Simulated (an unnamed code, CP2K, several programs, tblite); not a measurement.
Energy against volume for Cd₂SO, ordered on the rocksalt lattice (R-3m) with 4 atoms a cell, at fixed shape and fractional coordinates, computed by several methods (PBE and r2SCAN, where shown, with plane waves in the unnamed code); the cell shown is that of r2SCAN. With free coordinates or axes held, a curve is too stiff, and on another method's shape its minimum isn't the method's own volume. It is trigonal, R-3m (No. 166); a = 3.604 Å, c = 17.535 Å in the conventional setting, 16.44 Å³ an atom. Around O lie 6 Cd at 2.44 Å; around S lie 6 Cd at 2.66 Å; around Cd lie 3 O at 2.44 Å and 3 S at 2.66 Å. Spin-unpolarised throughout. Whether this structure exists isn't addressed. Energies count from each curve's lowest point; fits are third-order Birch-Murnaghan.

```cif
data_structure
_symmetry_space_group_name_H-M 'R-3m:H'
_symmetry_Int_Tables_number 166
_cell_length_a 3.6042
_cell_length_b 3.6042
_cell_length_c 17.5350
_cell_angle_alpha 90.000
_cell_angle_beta 90.000
_cell_angle_gamma 120.000
_cell_volume 197.26
loop_
_atom_site_label
_atom_site_type_symbol
_atom_site_symmetry_multiplicity
_atom_site_Wyckoff_symbol
_atom_site_fract_x
_atom_site_fract_y
_atom_site_fract_z
_atom_site_occupancy
O1 O 3 a 0.00000 0.00000 0.00000 1
S1 S 3 b 0.66667 0.33333 0.83333 1
Cd1 Cd 6 c 0.33333 0.66667 0.92749 1
```

PBE/SZV (CP2K), on the shape of the cell shown:
```
V (Å³/atom)  E (meV/atom)
     14.466        241.98
     15.452         97.55
     16.439         23.75
     17.425          0.00
     18.411         12.92
```
V₀ = 17.52 Å³ an atom and B₀ = 101 GPa.

PBE/DZVP (CP2K), on the shape of the cell shown:
```csv
V (Å³/atom),E (meV/atom)
14.466,176.41
15.452,64.64
16.439,11.73
17.425,0.00
18.411,18.06
```
V₀ = 17.27 Å³ an atom and B₀ = 88 GPa.

light PBE (260 eV and a coarse mesh), on the shape of the cell shown:
```tsv
V (Å³/atom)	E (meV/atom)
15.124	73.30
15.781	26.89
16.439	15.42
17.096	3.25
17.754	0.00
18.411	40.37
```
The points scatter about the fit by more than 0.3 meV an atom, since at so low a cutoff the number of plane waves jumps with the volume, so no fit is quoted.

**Question.** GFN2-xTB (tblite), on the shape of the cell shown, as a cluster of 108 atoms at the zone centre, gives
```csv
V (Å³/atom),E (meV/atom)
14.466,52.48
15.452,14.51
16.439,0.00
17.425,2.24
18.411,19.97
```
What equilibrium volume and bulk modulus follow?

**Answer.** V₀ = 16.75 Å³ an atom and B₀ = 46 GPa.

r2SCAN, on the shape of its own relaxed cell:
```
V (Å³/atom)  E (meV/atom)
     15.452         22.10
     15.945          5.17
     16.439          0.00
     16.932          4.76
     17.425         17.89
```
V₀ = 16.43 Å³ an atom and B₀ = 107 GPa.

Wall-clock times, where recorded: PBE single point in the unnamed code (6 runs, 4 atoms), 0.64 to 0.87 s each on 2 threads; r2SCAN single point in the unnamed code (5 runs, 4 atoms), 8.8 to 9.6 s each on 2 threads. They ran on Arm Neoverse V1. The times give a sense of scale, and aren't a controlled comparison. The hosts were shared, and the unnamed code was a development build.
